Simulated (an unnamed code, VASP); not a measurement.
# Al26N27 (V_Al): VASP beside the unnamed code, part 2 of 2

Wanted: the spread between two codes on one cell, functional and k mesh. Of the first pair: The structure shown is the start of the unnamed-code relaxation below; VASP solves that cell, so the two are compared at the walk's first step.

VASP 6.6.1 and the unnamed code.

So far. Step 3 (VASP: single point, r2SCAN, start cell, pair 1): The run ends at a pressure of -15.06 GPa, with forces up to 3.0 eV/Å.

**6. VASP: single point, r2SCAN, relaxed atoms in a fixed cell, pair 2**

Level of this step: r2SCAN, spin-polarised from a ferrimagnetic start; plane waves and PAW (Al, N) (VASP).

The same cell, functional and mesh now go to VASP, with its own data sets.

Contents of INCAR:

```
SYSTEM = Al26N27
PREC = Accurate
ENCUT = 580
EDIFF = 1E-06
NELM = 200
ISMEAR = 0
SIGMA = 0.01
LREAL = Auto
ALGO = Normal
METAGGA = R2SCAN
LASPH = .TRUE.
NBANDS = 144
ISPIN = 2
MAGMOM = 0 0 -0 -0 -0 -0 -0 -0 -0 -0 -0 -0 0 -0 0 -0 -0 -0 0 -0 -0 -0 0 -0 -0 -0 0 -0 -0 0 0 -0 -0 -0 0.38 -0.03 -0 -0.01 -0 -0 -0.59 0.06 0.38 0.49 -0 0 -0.03 -0 0 -0 0.08 -0 0.06
LORBIT = 11
LWAVE = .FALSE.
LCHARG = .FALSE.
ISIF = 2
ISYM = 0
NUPDOWN = 1
GGA_COMPAT = .FALSE.
LMIXTAU = .TRUE.
NCORE = 2
```

Contents of POSCAR:

```
Al26N27
1.0
    0.0000000000      6.7508155500      6.7508155500
    6.7508155500      0.0000000000      6.7508155500
    6.7508155500      6.7508155500      0.0000000000
Al N
26 27
Direct
    0.9992980564      0.9995999347      0.9997938692
    0.9994769822      0.9995408368      0.3335057219
    0.9989645219      0.0010303068      0.6659567055
    0.9993546784      0.3332737939      0.9998200443
    0.9995137872      0.3328549573      0.3335568327
    0.9995526599      0.3330103320      0.6663894046
    0.9990656445      0.6657388131      0.0020148769
    0.9994137917      0.6664611688      0.3334671944
    0.9986378104      0.6663106057      0.6658112085
    0.3326060404      0.9995964010      0.9998813032
    0.3319506614      0.0009605036      0.3330223623
    0.3313440350      0.0034421983      0.6653600264
    0.3302374177      0.3307017205      0.0067210503
    0.3323561116      0.3330066452      0.3335959456
    0.3305782450      0.3305388810      0.6645793625
    0.3308827271      0.6654505324      0.0044205599
    0.3318302881      0.6663563844      0.3326602240
    0.6657726598      0.9996939292      0.9998063296
    0.6657649859      0.9995997838      0.3333259446
    0.6658643127      0.9995991488      0.6666150019
    0.6658356161      0.3331288169      0.9998638619
    0.6657971501      0.3332745247      0.3333744810
    0.6726844863      0.3307171023      0.6642452122
    0.6656298748      0.6669568235      0.9996343535
    0.6678892750      0.6657715672      0.3331139825
    0.6703625335      0.6654662346      0.6648966658
    0.0827147449      0.0834572897      0.0834036461
    0.0827752254      0.0837964590      0.4168161794
    0.0826404454      0.0838761678      0.7497316071
    0.0827866751      0.4166236491      0.0842117709
    0.0828844216      0.4166111523      0.4169187259
    0.0827425907      0.4166326512      0.7496279148
    0.0826090668      0.7495673227      0.0843648388
    0.0826671236      0.7497033538      0.4166878585
    0.0461269783      0.7617278408      0.7627922249
    0.4160203733      0.0838058898      0.0829269356
    0.4156960708      0.0838898016      0.4166743323
    0.4159735132      0.0834213467      0.7499948620
    0.4154714539      0.4166274358      0.0841614847
    0.4156236311      0.4166327776      0.4167470565
    0.4307701915      0.3724652190      0.7648016858
    0.4160981249      0.7501315816      0.0829714711
    0.4287197606      0.7617084397      0.3802667483
    0.4299348644      0.7631834627      0.7639787697
    0.7493196742      0.0834278739      0.0833522394
    0.7493772326      0.0834639216      0.4167433719
    0.7488933699      0.0838035136      0.7500494544
    0.7493866951      0.4168260449      0.0833836046
    0.7501863925      0.4166316462      0.4168021731
    0.7501243769      0.4166162567      0.7495004151
    0.7491756678      0.7502828792      0.0831692779
    0.7503346998      0.7495722110      0.4166287139
    0.7489608542      0.7501429546      0.7501092315
```

Contents of KPOINTS:

```
Points of the shifted mesh
1
Reciprocal
 0.2500000000  0.2500000000  0.2500000000 1
```

PAW data sets: Al and N (PBE family, release 64).

Started as:

```sh
mpirun -np 8 vasp_std
```

Output:

```text
[banner, memory and clock lines left out]
running    8 mpi-ranks, on    1 nodes
[...]
[... a notice as in an earlier step ...]

 LDA part: xc-table for (None), standard interpolation
 POSCAR, INCAR and KPOINTS ok, starting setup
[...]
entering main loop
       N       E                     dE             d eps       ncg     rms          rms(c)
DAV:   1     0.847371599965E+03    0.84737E+03   -0.10681E+05   576   0.149E+03
DAV:   2    -0.493141208311E+03   -0.13405E+04   -0.12836E+04   728   0.288E+02
DAV:   3    -0.607351964610E+03   -0.11421E+03   -0.11293E+03   680   0.905E+01
DAV:   4    -0.609471670124E+03   -0.21197E+01   -0.21134E+01   664   0.131E+01
[...]
DAV:  18    -0.497586568806E+03   -0.13966E-04   -0.29562E-05   648   0.190E-02    0.169E-02
DAV:  19    -0.497586573169E+03   -0.43636E-05   -0.11461E-05   656   0.107E-02    0.843E-03
DAV:  20    -0.497586573005E+03    0.16432E-06   -0.40508E-06   576   0.737E-03
   1 F= -.49758657E+03 E0= -.49758657E+03  d E =-.137044E-15  mag=     1.0000
```

OUTCAR, selected parts (step 6):

```text
  FREE ENERGIE OF THE ION-ELECTRON SYSTEM (eV)
  ---------------------------------------------------
  free  energy   TOTEN  =      -497.5865730051 eV

  energy  without entropy=     -497.5865730051  energy(sigma->0) =     -497.58657301

 magnetization (x)
# of ion       s       p       d       tot
------------------------------------------
    1       -0.000   0.000   0.000   0.000
    2       -0.000   0.000   0.000   0.000
    3       -0.002  -0.005   0.000  -0.007
    4       -0.000  -0.000   0.000  -0.000
    5       -0.000  -0.000   0.000  -0.000
    6       -0.000  -0.000   0.000  -0.000
    7       -0.003  -0.004   0.000  -0.006
    8       -0.000  -0.000   0.000  -0.000
    9       -0.002  -0.003   0.000  -0.005
   10       -0.000  -0.000   0.000  -0.000
   11       -0.002  -0.005   0.000  -0.007
   12       -0.003  -0.006   0.000  -0.009
   13        0.003   0.006   0.000   0.010
[...]
--------------------------------------------------
tot          0.019   0.706   0.000   0.725
```

The run ends at a pressure of -13.67 GPa, with forces up to 0.013 eV/Å.

**7. Side by side**

What differs besides the data sets and the points named for the pairs above, as far as they apply: site moments are counted in spheres of each program's own size. Total energies have different zeros and are not compared.

The two programs side by side:

```
                             quantity  unnamed  VASP  difference
total moment, fixed by the input (μB)    1.00   1.00        0.00
                   moment on N41 (μB)   -0.59  -0.56       -0.03
                   moment on N44 (μB)    0.49   0.47       +0.02
                   moment on N35 (μB)    0.38   0.36       +0.02
                   moment on N43 (μB)    0.38   0.36       +0.02
                   moment on N51 (μB)    0.08   0.07       +0.01
                   moment on N42 (μB)    0.06   0.05        0.00
                   moment on N53 (μB)    0.06   0.05        0.00
```

The largest component of a force difference here is 12 meV/Å.

**8. Outcome**

| Property | Result |
| --- | --- |
| r.m.s. force difference (single point, r2SCAN, start cell, pair 1) | 0.84 % of the r.m.s. force |
| difference in moment on N41 (single point, r2SCAN, relaxed atoms in a fixed cell, pair 2) | -0.034 μB |

What this shows: The r.m.s. force difference is 0.84 % of the r.m.s. force (single point, r2SCAN, start cell, pair 1), within the 3 % picked in this series as the mark of a large difference. Such differences can come from data sets, numerical settings and the points named under the comparisons, not from the functional's error against experiment.

[Lines on the potential files, build, host, timing and source positions are cut from VASP's logs without a mark.]

[Logs are printed without paths, hosts, clocks, repeated set-up lines and the standing remarks that a program may print on its own settings, such as how far it seeks lower states.]

[Hosts, paths, dates, database ids (printed as entryN), source tags and the programs' standing remarks are cut or masked in the printed files.]

[VASP runs that did not converge can be left out without a line of their own.]
